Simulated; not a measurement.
TiAs: relaxation of cell and atoms with B3LYP

The system is TiAs.

```
Ti As
1.0
     3.19461    0.00000    0.00000
     0.00000    3.19461    0.00000
     0.00000    0.00000    3.19461
Ti As
1 1
Direct
  0.50000 0.50000 0.50000
  0.00000 0.00000 0.00000
```

The cell was built by a generator and needn't be a form met in nature.

```yaml
Program: an electronic-structure code
Task: relaxation of cell and atoms
Functional: B3LYP
Potentials_or_basis: built-in PAW
Cutoff: "420 eV (not typed: the program's choice for these potentials)"
k_mesh: 4 × 4 × 4
Occupations: fermi-dirac, width 0.05 eV
Spin: no spin polarisation
```

| Item | Value |
| --- | --- |
| Relaxed volume | 16.60 Å³/atom |
| Relaxed cell | a = 3.214 Å, b = 3.214 Å, c = 3.214 Å, α = 90.00°, β = 90.00°, γ = 90.00° |
| Space group after relaxing (to 0.05 Å) | Pm-3m (No. 221) |
| Energy gained by relaxing | 2.2 meV/atom |
| Ionic steps | 5 |
| Pressure after relaxing | 0.0 GPa |
| Band gap on the k mesh | none (metal or under the smearing width) |

The path:
```
step  energy change (eV)  largest force (eV/Å)  volume (Å³)
   1              0.0000                0.0000        32.60
   2             -0.0014                0.0000        33.68
   3             -0.0041                0.0000        33.22
   4             -0.0041                0.0000        33.20
   5             -0.0044                0.0000        33.20
```

Final structure:
```xyz
2
Lattice="3.2141 0.0000 0.0000 0.0000 3.2141 0.0000 0.0000 0.0000 3.2141" Properties=species:S:1:pos:R:3 pbc="T T T"
Ti    1.6070    1.6070    1.6070
As    0.0000    0.0000    0.0000
```

Levels at points of the mesh, in eV from the Fermi level:
| k point | band 9 | band 10 | band 11 | band 12 | band 13 | band 14 | band 15 | band 16 | band 17 | band 18 |
| --- | --- | --- | --- | --- | --- | --- | --- | --- | --- | --- |
| (0.00, 0.00, 0.00) | -36.19 | -14.77 | -1.69 | -1.69 | 0.89 | 0.89 | 0.89 | 2.37 | 2.37 | 2.37 |
| (0.00, 0.00, -0.50) | -36.17 | -12.70 | -7.56 | -1.53 | -1.53 | -0.96 | 2.67 | 3.28 | 6.30 | 6.30 |
| (0.00, -0.50, -0.50) | -36.16 | -11.71 | -5.03 | -5.03 | -1.57 | 1.32 | 1.32 | 2.76 | 3.26 | 3.31 |
| (-0.50, -0.50, -0.50) | -36.30 | -9.57 | -5.50 | -5.50 | -5.50 | 3.40 | 3.40 | 3.93 | 3.93 | 3.93 |

Run time: 70 s on 2 threads of AMD EPYC (Zen 3) (shared host), peak memory 0.75 GiB.

Caveat: the k mesh is coarse (spacing up to 0.49 Å⁻¹), so the values aren't converged, least of all with exact exchange; the plane-wave basis is chosen anew once the cell has moved, so the energies of steps on either side of that aren't comparable; the PAW data sets come from PBE, with cores solved anew for the run's functional, which leaves a small shift of forces and pressure.
